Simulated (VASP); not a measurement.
**CdTe (strained wurtzite): a PBE single-point calculation in VASP**

INCAR

```
LCHARG = .FALSE.
ISMEAR = -1
EDIFF = 1E-7
ENCUT = 520
SIGMA = 0.02
NELM = 120
IBRION = -1
PREC = Accurate
LREAL = .FALSE.
ISIF = 2
NBANDS = 26
NSW = 0
LASPH = .TRUE.
GGA = PE
LWAVE = .FALSE.
```

KPOINTS

```
KPOINTS created by Atomic Simulation Environment
0
Gamma
6 6 4
0 0 0
```

KPOINTS_OPT

```
special points
6
Reciprocal
0.0000000000 0.0000000000 0.0000000000 1
0.5000000000 0.0000000000 0.0000000000 1
0.3333333333 0.3333333333 0.0000000000 1
0.0000000000 0.0000000000 0.5000000000 1
0.5000000000 0.0000000000 0.5000000000 1
0.3333333333 0.3333333333 0.5000000000 1
```

POSCAR

```
Cd Te
 1.0000000000000000
     4.5414262207852447    0.0000000000000000    0.0000000000000000
    -2.2707131103926224    3.9329904766127788    0.0000000000000000
     0.0000000000000000    0.0000000000000000    7.7108394913999998
 Cd  Te
   2   2
Cartesian
  0.0000000000000000  2.6219936510751851  0.0298147767128180
  2.2707131103926224  1.3109968255375926  3.8852345224128180
  0.0000000000000000  2.6219936510751851  2.8617500325621816
  2.2707131103926224  1.3109968255375926  6.7171697782621820
```

VASP ran with the recommended PBE PAW datasets (36 valence electrons in the cell).

Command

```
mpirun -np 1 vasp_std
```

OSZICAR

```
N       E                     dE             d eps       ncg     rms          rms(c)
DAV:   1     0.219772968339E+03    0.21977E+03   -0.16057E+04  1092   0.120E+03
DAV:   2     0.700695087358E+00   -0.21907E+03   -0.21255E+03  1192   0.289E+02
DAV:   3    -0.986817718380E+01   -0.10569E+02   -0.10523E+02  1304   0.640E+01
DAV:   4    -0.100088744727E+02   -0.14070E+00   -0.14063E+00  1384   0.620E+00
DAV:   5    -0.100103982989E+02   -0.15238E-02   -0.15238E-02  1230   0.671E-01    0.770E+00
DAV:   6    -0.956801421084E+01    0.44238E+00   -0.88133E-01  1140   0.898E+00    0.629E+00
DAV:   7    -0.954069778258E+01    0.27316E-01   -0.35253E-01  1166   0.295E+00    0.213E+00
DAV:   8    -0.954096379842E+01   -0.26602E-03   -0.31728E-02  1134   0.174E+00    0.812E-01
DAV:   9    -0.954159874675E+01   -0.63495E-03   -0.37745E-03  1168   0.548E-01    0.179E-01
DAV:  10    -0.954151740352E+01    0.81343E-04   -0.59304E-04  1180   0.237E-01    0.760E-02
DAV:  11    -0.954157857946E+01   -0.61176E-04   -0.22155E-04  1272   0.105E-01    0.265E-02
DAV:  12    -0.954158273195E+01   -0.41525E-05   -0.17973E-05  1278   0.400E-02    0.165E-02
DAV:  13    -0.954159013409E+01   -0.74021E-05   -0.14207E-05  1120   0.157E-02    0.196E-02
DAV:  14    -0.954159003030E+01    0.10379E-06   -0.25895E-06  1200   0.113E-02    0.339E-03
DAV:  15    -0.954159059730E+01   -0.56700E-06   -0.58929E-07  1250   0.284E-03    0.664E-03
DAV:  16    -0.954159048364E+01    0.11366E-06   -0.23820E-07   956   0.260E-03    0.174E-03
DAV:  17    -0.954159043105E+01    0.52591E-07   -0.17653E-08   620   0.727E-04
   1 F= -.95415904E+01 E0= -.95415904E+01  d E =-.614055E-09
       N       E                     dE             ncg
DAV:   1     0.194500341701E+04   -0.39906E+04      312
DAV:   2     0.627973918214E+03   -0.13170E+04      346
DAV:   3     0.567769288942E+03   -0.60205E+02      366
DAV:   4     0.567018489224E+03   -0.75080E+00      384
DAV:   5     0.567010607290E+03   -0.78819E-02      362
DAV:   6     0.567010390430E+03   -0.21686E-03      402
DAV:   7     0.567010384948E+03   -0.54815E-05      362
DAV:   8     0.567010384741E+03   -0.20684E-06      314
DAV:   9     0.567010384733E+03   -0.84074E-08      220
```

From OUTCAR

```
k-points           NKPTS =     21   k-points in BZ     NKDIM =     21   number of bands    NBANDS=     26

   NELECT =      36.0000    total number of electrons

   dimension x,y,z NGX =    36 NGY =   36 NGZ =   60
   dimension x,y,z NGXF=    72 NGYF=   72 NGZF=  120

  energy-cutoff  :      520.00
  volume of cell :      137.73
      direct lattice vectors                 reciprocal lattice vectors
     4.541426221  0.000000000  0.000000000     0.220195144  0.127129726  0.000000000
    -2.270713110  3.932990477  0.000000000     0.000000000  0.254259451  0.000000000
     0.000000000  0.000000000  7.710839491     0.000000000  0.000000000  0.129687565

 k-points in reciprocal lattice and weights: KPOINTS created by Atomic Simulation Env
   0.00000000  0.00000000  0.00000000       0.007
   0.16666667  0.00000000  0.00000000       0.042
   0.33333333  0.00000000  0.00000000       0.042
   0.50000000  0.00000000  0.00000000       0.021
   0.16666667  0.16666667  0.00000000       0.042
   0.33333333  0.16666667  0.00000000       0.083
   0.33333333  0.33333333  0.00000000       0.014
   0.00000000  0.00000000  0.25000000       0.014
   ...

 E-fermi :   2.6696

 k-point     1 :       0.0000    0.0000    0.0000
  band No.  band energies     occupation
      1      -8.8620      2.00000
      2      -8.4912      2.00000
      3      -6.0104      2.00000
      4      -5.9954      2.00000
      5      -5.9954      2.00000
      6      -5.9494      2.00000
      7      -5.9494      2.00000
      8      -5.7701      2.00000
      9      -5.7701      2.00000
     10      -5.7436      2.00000
     11      -5.7436      2.00000
     12      -5.4597      2.00000
     13      -2.1977      2.00000
     14       1.5912      2.00000
     15       1.5912      2.00000
     16       2.0569      2.00000
     17       2.3227      2.00000
     18       2.3227      2.00000
     19       3.0008      0.00000
     20       4.1740      0.00000
     21       6.8236      0.00000
     22       6.9200      0.00000
     23       6.9200      0.00000
     24       8.0391      0.00000
     25       8.0391      0.00000
     26       9.6975      0.00000

 k-point     2 :       0.1667    0.0000    0.0000
  band No.  band energies     occupation
      1      -8.7718      2.00000
      2      -8.4496      2.00000
      3      -5.9920      2.00000
      4      -5.9786      2.00000
      5      -5.9355      2.00000
      6      -5.9258      2.00000
      7      -5.9192      2.00000
      8      -5.7796      2.00000
      9      -5.7691      2.00000
     10      -5.7557      2.00000
     11      -5.7400      2.00000
     12      -5.3993      2.00000
     13      -2.0616      2.00000
     14       0.4932      2.00000
     15       0.8573      2.00000
     16       1.2674      2.00000
     17       1.8776      2.00000
     18       2.1136      2.00000
     19       4.1185      0.00000
     20       5.0472      0.00000
     21       6.5168      0.00000
     22       7.1184      0.00000
     23       7.2298      0.00000
     24       7.9695      0.00000
     25       8.7206      0.00000
     26       8.7763      0.00000

 k-point     3 :       0.3333    0.0000    0.0000
  band No.  band energies     occupation
      1      -8.5798      2.00000
      2      -8.3781      2.00000
      3      -5.9588      2.00000
      4      -5.9522      2.00000
      5      -5.8809      2.00000
      6      -5.8789      2.00000
      7      -5.8107      2.00000
      8      -5.7887      2.00000
      9      -5.7562      2.00000
     10      -5.7310      2.00000
     11      -5.6705      2.00000
     12      -5.2642      2.00000
     13      -1.9254      2.00000
     14      -0.7993      2.00000
     15      -0.4261      2.00000
     16       0.7517      2.00000
     17       1.2876      2.00000
     18       1.7188      2.00000
     19       4.7181      0.00000
     20       5.0167      0.00000
     21       6.5302      0.00000
     22       7.0853      0.00000
     23       7.4426      0.00000
     24       8.6631      0.00000
     25       9.1435      0.00000
     26       9.7250      0.00000

 k-point     4 :       0.5000    0.0000    0.0000
  band No.  band energies     occupation
      1      -8.4702      2.00000
      2      -8.3572      2.00000
      3      -5.9450      2.00000
      4      -5.9432      2.00000
      5      -5.8608      2.00000
      6      -5.8477      2.00000
      7      -5.8242      2.00000
      8      -5.7942      2.00000
      9      -5.7434      2.00000
     10      -5.7243      2.00000
     11      -5.4200      2.00000
     12      -5.2544      2.00000
     13      -2.0560      2.00000
     14      -1.4912      2.00000
     15      -0.4368      2.00000
     16       0.5322      2.00000
     17       0.8019      2.00000
     18       1.5375      2.00000
     19       4.8493      0.00000
     20       4.8571      0.00000
     21       6.2331      0.00000
     22       7.4041      0.00000
     23       7.5600      0.00000
     24       8.1709      0.00000
     25       9.4323      0.00000
     26      10.4435      0.00000

 k-point     5 :       0.1667    0.1667    0.0000
  band No.  band energies     occupation
      1      -8.6300      2.00000
      2      -8.3941      2.00000
      3      -5.9624      2.00000
      4      -5.9624      2.00000
      5      -5.8948      2.00000
      6      -5.8931      2.00000
      7      -5.7948      2.00000
      8      -5.7839      2.00000
      9      -5.7771      2.00000
     10      -5.7596      2.00000
     11      -5.7144      2.00000
     12      -5.2947      2.00000
     13      -1.9049      2.00000
     14      -0.3345      2.00000
     15      -0.2035      2.00000
     16       0.6139      2.00000
     17       1.5134      2.00000
     18       1.5489      2.00000
     19       4.8891      0.00000
     20       5.8287      0.00000
     21       6.4927      0.00000
     22       6.6796      0.00000
     23       7.6775      0.00000
     24       7.8980      0.00000
     25       8.6743      0.00000
     26       9.2753      0.00000

 k-point     6 :       0.3333    0.1667    0.0000
  band No.  band energies     occupation
      1      -8.4711      2.00000
      2      -8.3582      2.00000
      3      -5.9554      2.00000
      4      -5.9289      2.00000
      5      -5.8664      2.00000
      6      -5.8611      2.00000
      7      -5.8005      2.00000
      8      -5.7837      2.00000
      9      -5.7562      2.00000
     10      -5.7393      2.00000
     11      -5.4614      2.00000
     12      -5.2105      2.00000
     13      -1.9290      2.00000
     14      -1.3205      2.00000
     15      -0.3777      2.00000
     16       0.0617      2.00000
     17       0.8781      2.00000
     18       1.0276      2.00000
     19       5.4508      0.00000
     20       5.8454      0.00000
     21       5.9793      0.00000
     22       7.4775      0.00000
     23       7.5493      0.00000
     24       8.6539      0.00000
     25       9.3068      0.00000
     26       9.5124      0.00000

 k-point     7 :       0.3333    0.3333    0.0000
  band No.  band energies     occupation
      1      -8.3835      2.00000
      2      -8.3835      2.00000
      3      -5.9626      2.00000
      4      -5.8839      2.00000
      5      -5.8839      2.00000
      6      -5.8587      2.00000
      7      -5.7767      2.00000
      8      -5.7767      2.00000
      9      -5.7722      2.00000
     10      -5.7500      2.00000
     11      -5.2556      2.00000
     12      -5.2556      2.00000
     13      -1.6715      2.00000
     14      -1.6715      2.00000
     15      -0.6708      2.00000
     16       0.3095      2.00000
     17       0.3095      2.00000
     18       0.5120      2.00000
     19       5.4849      0.00000
     20       6.3168      0.00000
     21       6.3168      0.00000
     22       8.5449      0.00000
     23       8.5449      0.00000
     24       8.7991      0.00000
     25       8.7991      0.00000
     26       8.8368      0.00000

 k-point     8 :       0.0000    0.0000    0.2500
  band No.  band energies     occupation
      1      -8.8071      2.00000
      2      -8.5439      2.00000
      3      -5.9896      2.00000
      4      -5.9896      2.00000
      5      -5.9699      2.00000
      6      -5.9571      2.00000
      7      -5.9571      2.00000
      8      -5.7655      2.00000
      9      -5.7655      2.00000
     10      -5.7467      2.00000
     11      -5.7467      2.00000
     12      -5.6028      2.00000
     13      -1.7311      2.00000
     14       0.8601      2.00000
     15       1.6866      2.00000
     16       1.6866      2.00000
     17       2.2014      2.00000
     18       2.2014      2.00000
     19       3.9984      0.00000
     20       4.2693      0.00000
     21       6.7109      0.00000
     22       7.0385      0.00000
     23       7.0385      0.00000
     24       7.8026      0.00000
     25       7.8026      0.00000
     26       8.8552      0.00000

 ...

  Total        2.2377266      2.2377266      1.0506440      0.0000000      0.0000000      0.0000000
  in kB       26.0315952     26.0315952     12.2221986      0.0000000      0.0000000      0.0000000
  external PRESSURE =      21.4284630 kB  Pullay stress =       0.0000000 kB

 POSITION                                       TOTAL-FORCE (eV/Angst)
 -----------------------------------------------------------------------------------
      0.00000      2.62199      0.02981        -0.000000      0.000000      0.005922
      2.27071      1.31100      3.88523         0.000000     -0.000000      0.005922
      0.00000      2.62199      2.86175         0.000000      0.000000     -0.005922
      2.27071      1.31100      6.71717        -0.000000      0.000000     -0.005922
 -----------------------------------------------------------------------------------
    total drift:                               -0.000000     -0.000000     -0.000540

  FREE ENERGIE OF THE ION-ELECTRON SYSTEM (eV)
  ---------------------------------------------------
  free  energy   TOTEN  =        -9.5415904310 eV

  energy  without entropy=       -9.5415904304  energy(sigma->0) =       -9.54159043
```

```json
{
  "gap between bands v and c": "0.68 eV",
  "least direct gap": "0.68 eV",
  "pressure": "2.1 GPa"
}
```

Band v is the last that the valence electrons fill when counted band by band, and c is the next.

The run took about 76 s on one core of a shared host (Intel Xeon Platinum 8488C) and held 0.34 GiB at most.
